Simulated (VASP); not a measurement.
# Mo (Fmmm) in VASP: notebook, part 2 of 2

VASP 6.6.1. Earlier steps stand in the parts before.

## 3. Relaxation of cell and atoms, PBE

This run uses another cell than the first one, of 18.46 Å³/atom, 1.169 times its volume.

Input file INCAR:

```
PREC = Accurate
ENCUT = 600
EDIFF = 1E-6
ISMEAR = 0
SIGMA = 0.1
LREAL = F
LASPH = T
NELM = 100
ALGO = Fast
ISIF = 3
LWAVE = F
LCHARG = F
GGA = PE
IBRION = 2
NSW = 90
EDIFFG = -0.04
```

Input file KPOINTS:

```
Automatic mesh
0
Gamma
  6 6 4
```

Input file POSCAR:

```
Mo
1.0
    2.8816574611     -1.7185157222      0.0000000000
    2.8816574611      1.7185157222      0.0000000000
   -1.6081953959      0.0000000000      7.4570903052
Mo
4
Direct
    0.9680000000      0.6020000000      0.0997000000
    0.3980000000      0.0320000000      0.4003000000
    0.0320000000      0.3980000000      0.9003000000
    0.6020000000      0.9680000000      0.5997000000
```

Potentials or basis: VASP PAW PBE potentials, release 64 (Mo_sv).

The run is started by

```bash
$ cat potpaw_PBE.64/Mo_sv/POTCAR > POTCAR
$ mpirun -np 1 vasp_std > vasp.out
```

OUTCAR:

```text
PREC = Accurate
   ENCUT = 600
   EDIFF = 1E-6
   ISMEAR = 0
   LREAL = F
   LASPH = T
   NELM = 100
   ISIF = 3
   GGA = PE
   IBRION = 2
   NSW = 90
   EDIFFG = -0.04

 ion  position               nearest neighbor table
   1  0.968  0.602  0.100-   3 1.56   2 2.96   2 2.96   2 3.00   3 3.33   3 3.41
   2  0.398  0.032  0.400-   4 1.56   1 2.96   1 2.96   1 3.00   4 3.33   4 3.41
   3  0.032  0.398  0.900-   1 1.56   4 2.96   4 2.96   4 3.00   1 3.33   1 3.41
   4  0.602  0.968  0.600-   2 1.56   3 2.96   3 2.96   3 3.00   2 3.33   2 3.41

 -----------------------------------------------------------------------------
|                                                                             |
|           W    W    AA    RRRRR   N    N  II  N    N   GGGG   !!!           |
|           W    W   A  A   R    R  NN   N  II  NN   N  G    G  !!!           |
|           W    W  A    A  R    R  N N  N  II  N N  N  G       !!!           |
|           W WW W  AAAAAA  RRRRR   N  N N  II  N  N N  G  GGG   !            |
|           WW  WW  A    A  R   R   N   NN  II  N   NN  G    G                |
|           W    W  A    A  R    R  N    N  II  N    N   GGGG   !!!           |
|                                                                             |
|     The distance between some ions is very small. Please check the          |
|     nearest-neighbor list in the OUTCAR file.                               |
|     I HOPE YOU KNOW WHAT YOU ARE DOING!                                     |
|                                                                             |
 -----------------------------------------------------------------------------

  LATTYP: Found a base centered monoclinic cell.
 ALAT       =     5.7633149222
 B/A-ratio  =     0.5963636363
 C/A-ratio  =     1.3236360153
 COS(beta)  =    -0.2108132423

  Lattice vectors:

 A1 = (   2.8816574611,  -1.7185157222,   0.0000000000)
 A2 = (   2.8816574611,   1.7185157222,   0.0000000000)
 A3 = (  -1.6081953959,   0.0000000000,   7.4570903052)

Analysis of symmetry for initial positions (statically):
=====================================================================
 Subroutine PRICEL returns:
 Original cell was already a primitive cell.

 Routine SETGRP: Setting up the symmetry group for a
 base centered monoclinic supercell.

 Subroutine GETGRP returns: Found  4 space group operations
 (whereof  2 operations were pure point group operations)
 out of a pool of  4 trial point group operations.

The static configuration has the point symmetry S_2 .
 The point group associated with its full space group is C_2h.

Analysis of symmetry for dynamics (positions and initial velocities):
=====================================================================
 Subroutine PRICEL returns:
 Original cell was already a primitive cell.

 Routine SETGRP: Setting up the symmetry group for a
 base centered monoclinic supercell.

 Subroutine GETGRP returns: Found  4 space group operations
 (whereof  2 operations were pure point group operations)
 out of a pool of  4 trial point group operations.

The dynamic configuration has the point symmetry S_2 .
 The point group associated with its full space group is C_2h.

 Subroutine INISYM returns: Found  4 space group operations
 (whereof  2 operations are pure point group operations),
 and found     1 'primitive' translations

[... 114 lines left out ...]
   EFERMI_NEDOS =   21; number of points for ismear=-14 and -15
   IALGO  =     68    algorithm
   IMIX   =      4    mixing-type and parameters
     AMIX     =   0.40;   BMIX     =  1.00
     AMIX_MAG =   1.60;   BMIX_MAG =  1.00
  volume/ion in A,a.u.               =      18.46       124.60
  Fermi-wavevector in a.u.,A,eV,Ry     =   1.492814  2.821010 30.320504  2.228494
  Thomas-Fermi vector in A             =   2.605294
   LORBIT       =      0    0 simple, 1 ext, 2 COOP (PROOUT), +10 PAW based schemes
   GGA     = PE    functional components
   LHFCALC =     F    Hartree Fock is set to
   AEXX    =    0.0000 exact exchange contribution
   IVDW    =     0    specifies the selected vdW correction
   LEPSILON=     F    determine dielectric tensor
   LRPA    =     F    only Hartree local field effects (RPA)
 conjugate gradient relaxation of ions
 non-spin polarized calculation
 RMM-DIIS sequential band-by-band and
 Gauss-broadening in eV      SIGMA  =   0.10
  energy-cutoff  :      600.00
  volume of cell :       73.86
 maximum number of plane-waves:      2481
   NGX = 13   NGY = 13   NGZ = 31

--------------------------------------- Ionic step        1  -------------------------------------------

 number of electron      56.0000001 magnetization

 Free energy of the ion-electron system (eV)
  ---------------------------------------------------
  ext. energy  EPLUGINS =         0.00000000
  ---------------------------------------------------
  free energy    TOTEN  =       -16.82126141 eV

  energy without entropy =      -16.80344420  energy(sigma->0) =      -16.81235280

------------------------ aborting loop because EDIFF is reached ----------------------------------------

  FORCE on cell =-STRESS in cart. coord.  units (eV):
  Direction    XX          YY          ZZ          XY          YZ          ZX
  --------------------------------------------------------------------------------------
  -------------------------------------------------------------------------------------
  Total        2.3367020     18.6465083    191.3226797      0.0000000      0.0000000     10.3490366
  in kB       50.6895748    404.4947029   4150.3218237      0.0000000      0.0000000    224.4994301
  external PRESSURE =    1535.1687004 kB  Pullay stress =       0.0000000 kB
[... 897 lines left out ...]
     32     106.3848      0.00000
     33     111.0083      0.00000

 [... further k-points ...]

------------------------ aborting loop EDIFF was not reached (unconverged)  ----------------------------

  FORCE on cell =-STRESS in cart. coord.  units (eV):
  Direction    XX          YY          ZZ          XY          YZ          ZX
  --------------------------------------------------------------------------------------
  -------------------------------------------------------------------------------------
  Total     4146.8824543   3595.0144514  -4779.2579501      0.0000000      0.0000000   1409.9767280
  in kB    21695.3800718  18808.1542573 -25003.7995608      0.0000000      0.0000000   7376.6211954
  external PRESSURE =    5166.5782561 kB  Pullay stress =       0.0000000 kB
[... 25 lines left out ...]
--------------------------------------- Ionic step        3  -------------------------------------------

 number of electron      56.0000010 magnetization

------------------------ aborting loop EDIFF was not reached (unconverged)  ----------------------------

  FORCE on cell =-STRESS in cart. coord.  units (eV):
  Direction    XX          YY          ZZ          XY          YZ          ZX
  --------------------------------------------------------------------------------------
  -------------------------------------------------------------------------------------
  Total      110.2449645    106.6412369    163.4000139      0.0000000      0.0000000      2.4396677
  in kB     1941.3016549   1877.8436794   2877.3079927      0.0000000      0.0000000     42.9600651
  external PRESSURE =    2232.1511090 kB  Pullay stress =       0.0000000 kB
[... 893 lines left out ...]
     32       8.2915      0.00000
     33       8.4358      0.00000

 [... further k-points ...]

[... ionic steps 4 to 18 ...]

--------------------------------------- Ionic step       19  -------------------------------------------

 number of electron      55.9999994 magnetization

------------------------ aborting loop because EDIFF is reached ----------------------------------------
[... 71 lines left out ...]
--------------------------------------- Ionic step       21  -------------------------------------------

 number of electron      55.9999994 magnetization

 Free energy of the ion-electron system (eV)
  ---------------------------------------------------
  ext. energy  EPLUGINS =         0.00000000
  ---------------------------------------------------
  free energy    TOTEN  =       -42.75733927 eV

  energy without entropy =      -42.73374191  energy(sigma->0) =      -42.74554059

 E-fermi :  12.0622     XC(G=0): -13.1894

 val. band max:       12.0475862677   @ k =   0.1667  -0.0000  -0.0000
 cond. band min:      12.0711498381   @ k =   0.5000   0.0000  -0.0000
 fundamental gap:      0.0235635704
 Fermi energy:        12.0622231220
[... 895 lines left out ...]
  FREE ENERGIE OF THE ION-ELECTRON SYSTEM (eV)
  ---------------------------------------------------
  free  energy   TOTEN  =       -42.7573392655 eV

  energy  without entropy=      -42.7337419131  energy(sigma->0) =      -42.74554059

 reached required accuracy - stopping structural energy minimisation
```

CONTCAR:

```text
Mo
   1.00000000000000
     2.7078186662396502   -1.3185126731813195    0.2266233708429705
     2.7078186662396502    1.3185126731813195    0.2266233708429705
    -0.7483750965753109    0.0000000000000000    8.9693926988497594
  Mo
     4
Direct
     0.9954711397369551    0.7305737456969720    0.3787389172340223
     0.2694262543030280    0.0045288602630446    0.1212610827659776
     0.0045288602630446    0.2694262543030280    0.6212610827659776
     0.7305737456969721    0.9954711397369551    0.8787389172340224

  0.00000000E+00  0.00000000E+00  0.00000000E+00
  0.00000000E+00  0.00000000E+00  0.00000000E+00
  0.00000000E+00  0.00000000E+00  0.00000000E+00
  0.00000000E+00  0.00000000E+00  0.00000000E+00
```

Wall time 76 min (1 thread of AMD EPYC 9R45 (Zen 5), shared host); peak memory 0.25 GiB.

Results:

- Free energy: -42.7573 eV
- Relaxed volume: 16.12 Å³/atom
- Relaxed cell: a = 3.020 Å, b = 3.020 Å, c = 9.001 Å, α = 89.99°, β = 89.99°, γ = 51.77°
- Space group after relaxing (to 0.05 Å): C2/c (No. 15)
- Energy gained by relaxing: 6484.0 meV/atom
- Ionic steps: 21
- Pressure after relaxing: -0.1 GPa
- Largest force after relaxing: 0.027 eV/Å
- Band gap on the k mesh: none (metal or under the smearing width)

Forces in eV/Å, atoms in the order of the input:
```
Mo  -0.018 -0.021  0.003
Mo   0.018 -0.021 -0.003
Mo   0.018  0.021 -0.003
Mo  -0.018  0.021  0.003
```

The path:
| step | energy change (eV) | largest force (eV/Å) | pressure (GPa) | volume (Å³) |
| --- | --- | --- | --- | --- |
| 1 | 0.0000 | 63.8105 | 153.52 | 73.86 |
| 2 | 6346.1455 | 835.1440 | 516.66 | 306.24 |
| 3 | 1161.9749 | 5.6190 | 223.22 | 90.99 |
| 4 | -19.3237 | 0.6135 | -28.19 | 95.07 |
| 5 | -20.6543 | 0.8500 | -30.80 | 94.63 |
| 6 | -20.9820 | 0.7454 | -31.34 | 92.81 |
| 7 | -21.1241 | 0.6757 | -31.40 | 91.90 |
| 8 | -21.1964 | 0.6422 | -31.40 | 91.44 |
| 9 | -20.3320 | 10.6002 | 83.04 | 56.14 |
| 10 | -23.9639 | 3.0844 | -3.57 | 71.53 |
| 11 | -25.3405 | 0.9456 | 5.66 | 64.01 |
| 12 | -25.3874 | 0.7275 | 10.74 | 62.41 |
| 13 | -25.6688 | 0.3247 | -12.97 | 68.24 |
| 14 | -25.7156 | 0.1995 | -7.45 | 66.56 |
| 15 | -25.8722 | 0.2284 | -0.19 | 64.55 |
| 16 | -25.8997 | 0.2051 | -2.63 | 65.10 |
| 17 | -25.9165 | 0.0919 | 3.60 | 63.47 |
| 18 | -25.9203 | 0.1294 | 1.61 | 63.95 |
| 19 | -25.9332 | 0.0634 | 0.37 | 64.31 |
| 20 | -25.9337 | 0.0500 | 0.12 | 64.39 |
| 21 | -25.9361 | 0.0275 | -0.14 | 64.49 |

Final structure:
```
CELL_PARAMETERS angstrom
2.70782 -1.31851 0.22662
2.70782 1.31851 0.22662
-0.74838 0.00000 8.96939
ATOMIC_POSITIONS crystal
Mo 0.99547 0.73057 0.37874
Mo 0.26943 0.00453 0.12126
Mo 0.00453 0.26943 0.62126
Mo 0.73057 0.99547 0.87874
```

## 4. Single point, PBE

This run uses another cell than the first one, of 18.46 Å³/atom, 1.169 times its volume.

Input file INCAR:

```
PREC = Accurate
ENCUT = 520
EDIFF = 1E-6
ISMEAR = 0
SIGMA = 0.1
LREAL = F
LASPH = T
NELM = 100
ALGO = Fast
ISIF = 2
LWAVE = F
LCHARG = F
GGA = PE
NBANDS = 36
```

KPOINTS is that of step 3.

POSCAR is that of step 3.

The run is started by

```bash
$ cat potpaw_PBE.64/Mo_sv/POTCAR > POTCAR
$ mpirun -np 1 vasp_std > vasp.out
```

It took 96 s on 1 thread of AMD EPYC 9R45 (Zen 5), shared host; peak memory 0.22 GiB.

The run converged. Its results:

| Quantity | Value |
| --- | --- |
| Free energy | -16.8131 eV |
| Pressure | 153.6 GPa |
| Largest force | 63.824 eV/Å |
| Band gap on the k mesh | none (metal or under the smearing width) |

Forces on the atoms (eV/Å):
```
Mo    3.371  19.254  60.757
Mo   -3.371  19.254 -60.757
Mo   -3.371 -19.254 -60.757
Mo    3.371 -19.254  60.757
```

Stress tensor (GPa, compression positive):
```
  5.14   0.00  22.46
  0.00  40.53   0.00
 22.46   0.00 415.23
```

Levels at points of the mesh, in eV from the Fermi level:
| k point | band 26 | band 27 | band 28 | band 29 | band 30 | band 31 |
| --- | --- | --- | --- | --- | --- | --- |
| (0.00, 0.00, 0.00) | -3.32 | -3.26 | -3.05 | 0.66 | 0.87 | 1.40 |
| (0.50, 0.00, 0.00) | -1.45 | -0.95 | -0.76 | 0.07 | 0.39 | 1.82 |
| (0.50, 0.50, 0.00) | -1.15 | -0.97 | -0.72 | 0.15 | 0.58 | 1.50 |
| (0.00, 0.00, 0.50) | -3.29 | -3.12 | -3.12 | 0.76 | 0.76 | 1.51 |
| (0.50, 0.00, 0.50) | -1.13 | -1.05 | -0.78 | -0.20 | 0.43 | 1.08 |
| (0.50, 0.50, 0.50) | -1.80 | -0.44 | -0.44 | 0.09 | 0.09 | 2.33 |

Caveat: the pressure on the cell as given is tens of GPa; forces of over 1 eV/Å show positions far from the minimum, so gaps and moduli don't describe the material at rest.

## 5. Summary

| task | cell | cutoff (eV) | mesh quality | gap on the mesh (eV) | pressure (GPa) | largest force (eV/Å) |
| --- | --- | --- | --- | --- | --- | --- |
| single point | Fmmm, 15.79 Å³/atom | 520 | coarse | none | 0.4 | - |
| relaxation of cell and atoms | relaxed | 600 | not flagged | none | -0.1 | 0.03 |
| single point | C2/c, 18.46 Å³/atom | 520 | not flagged | none | 153.6 | 63.82 |

Alike in all rows: level PBE; potentials or basis VASP PAW PBE potentials, release 64 (Mo_sv); no spin polarisation; k mesh 6 × 6 × 4; smearing gaussian 0.1 eV.

Caveats: some runs use coarse meshes; the pressure on the cell as given is tens of GPa (some runs); forces of over 1 eV/Å show positions far from the minimum, so gaps and moduli don't describe the material at rest (some runs).

Absolute energies hang on the potentials; compare differences alone.
